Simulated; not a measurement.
How settings move the G0W0 gap of AlGaN2 (ordering on zincblende)

AlGaN2, ordered on the zincblende lattice (R3m) with 4 atoms a cell, relaxed with r2SCAN; one-shot G0W0 without spin-orbit coupling. Spin-unpolarised throughout. Whether this structure exists isn't addressed.

Space group R3m:H (No. 160). a = 3.135 Å, b = 3.135 Å, c = 15.360 Å, α = 90.00°, β = 90.00°, γ = 120.00°

| atom | site | symmetry | x | y | z |
| --- | --- | --- | --- | --- | --- |
| Al | 3a | 3m | 0.6667 | 0.3333 | 0.3331 |
| Ga | 3a | 3m | 0.3333 | 0.6667 | 0.1669 |
| N | 3a | 3m | 0.3333 | 0.6667 | 0.2943 |
| N | 3a | 3m | 0.0000 | 0.0000 | 0.1224 |

Gaps are read over the mesh points alone. G0W0 values are finite-basis, finite-mesh values.
```csv
start,potentials,frequency model,mesh,empty bands,screening cutoff (eV),Kohn-Sham gap (eV),G0W0 gap (eV)
PBE,PAW,contour deformation,6×6×6,98,100,2.71,4.02
PBE,PAW,contour deformation,6×6×6,239,180,2.71,4.09
PBE,PAW,contour deformation,6×6×6,463,260,2.71,4.08
HSE06,PAW,contour deformation,6×6×6,239,180,4.01,4.69
r2SCAN,PAW,contour deformation,6×6×6,239,180,3.21,4.37
PBE0,PAW,contour deformation,6×6×6,239,180,4.72,4.88
PBE,PAW,Godby-Needs pole,6×6×6,239,180,2.71,4.05
PBE,PAW,contour deformation,8×8×8,70,80,2.71,3.96
PBE,norm-conserving,contour deformation,6×6×6,239,180,2.73,4.14
```

The quasiparticle gap on this mesh is 4.08 eV (direct at Γ), against 2.71 eV from PBE: +1.37 eV. Renormalisation factors Z lie between 0.77 and 0.83.

Raising bands and cutoff together moves the gap by +0.07 eV (100 to 180 eV), then -0.01 eV (180 to 260 eV); the last step is small, which bounds nothing strictly. Starting from HSE06 (4.01 eV against PBE's 2.71 eV) gives 4.69 eV, +0.60 eV from G0W0@PBE at the same screening cutoff. Starting from r2SCAN (3.21 eV against PBE's 2.71 eV) gives 4.37 eV, +0.28 eV from G0W0@PBE at the same screening cutoff. Starting from PBE0 (4.72 eV against PBE's 2.71 eV) gives 4.88 eV, +0.79 eV from G0W0@PBE at the same screening cutoff. The Godby-Needs plasmon pole differs from contour deformation by -0.04 eV. Norm-conserving potentials (wave cutoff 1240 eV against 420 eV) shift the quasiparticle gap by +0.05 eV and the PBE gap by +0.02 eV. r2SCAN runs take a wave cutoff of 500 eV.

The program warns that the k mesh is coarse for exact exchange in some of these runs, so their gaps aren't converged.

With a shallow d shell on the cation, G0W0 converges slowly in bands and cutoff, so these values are in doubt.

Cost: 9 timed runs behind this (inputs of 4 atoms) took 92 s to 8.5 min of wall time each (median 2 min), on one NVIDIA H100 GPU, with 2 threads of AMD EPYC 7R13 (Zen 3). The hosts were shared, so the times are rough. The program was a development build.
